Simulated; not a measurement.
Computed with DFT PBE, scalar-relativistic, plane waves, PAW. All cells share a 420 eV cutoff and Γ-centred k meshes spaced about 0.3 Å⁻¹ or finer (0.25 for metals, 2π included). No spin polarisation in the final relaxations.

Temperature and zero-point effects are left out. All come from trial cells, and lower structures may exist.

**Question.** These unrelaxed guesses for Na₂GaCl₃ are each relaxed within their symmetry. Order them by the energy at which they end, lowest first.
A.

```
Na Ga Cl
1.0
     3.81322    0.00000    0.00000
     0.00000    3.81322    0.00000
     0.00000    0.00000   12.07462
Na Ga Cl
2 1 3
Direct
  0.00000 0.00000 0.33344
  0.00000 0.00000 0.66656
  0.00000 0.00000 0.00000
  0.50000 0.50000 0.17872
  0.50000 0.50000 0.50000
  0.50000 0.50000 0.82128
```

B.

```
Na Ga Cl
1.0
     4.02419    0.00000    0.00000
     0.00000    4.02419    0.00000
     0.00000    0.00000    8.87775
Na Ga Cl
2 1 3
Direct
  0.50000 0.00000 0.73919
  0.00000 0.50000 0.26081
  0.50000 0.50000 0.00000
  0.50000 0.00000 0.38377
  0.00000 0.50000 0.61623
  0.00000 0.00000 0.00000
```

C.

```
Na Ga Cl
1.0
     3.06940    1.77212    4.90627
    -3.06940    1.77212    4.90627
     0.00000   -3.54424    4.90627
Na Ga Cl
2 1 3
Direct
  0.62690 0.62690 0.62690
  0.37310 0.37310 0.37310
  0.00000 0.00000 0.00000
  0.00000 0.50000 0.00000
  0.50000 0.00000 0.00000
  0.00000 0.00000 0.50000
```

D.

```
Na Ga Cl
1.0
     4.95847    0.00000    0.00000
     0.00000    4.95847    0.00000
     0.00000    0.00000    6.51559
Na Ga Cl
2 1 3
Direct
  0.00000 0.50000 0.20993
  0.50000 0.00000 0.20993
  0.00000 0.00000 0.66168
  0.00000 0.00000 0.88670
  0.00000 0.00000 0.25017
  0.50000 0.50000 0.13461
```

**Answer.** B (ends in P-4m2, 0 meV/atom), A (ends in P4/mmm, 45 meV/atom), D (ends in P4mm, 82 meV/atom), C (ends in R-3m, 118 meV/atom).

No dispersion correction is applied, so the spacing and binding between layers, chains or molecules are poorly described (P-4m2, P4mm), and this can change margins and order among such cells. With atoms moved at random, P4/mmm (by 96 meV/atom) and P4mm (by 155 meV/atom) fell into a lower structure. Without a clear test, and held by symmetry: P-4m2 and R-3m. Some structure types and database cells were kept out of the candidates from the start, so a known form may be missing.

Run times: 8 of the runs behind this (PBE cell relaxation; inputs of 6 atoms) took 6.8 s to 3 min of wall time each (median 39 s), on one thread of Arm Neoverse V1. Launch command: `dft run input.yaml --threads 1 --pin off --max-ram 2560MiB --backend cpu --events-out ev --progress --plain --runs-dir out`. The hosts were shared, and the program was a development build.
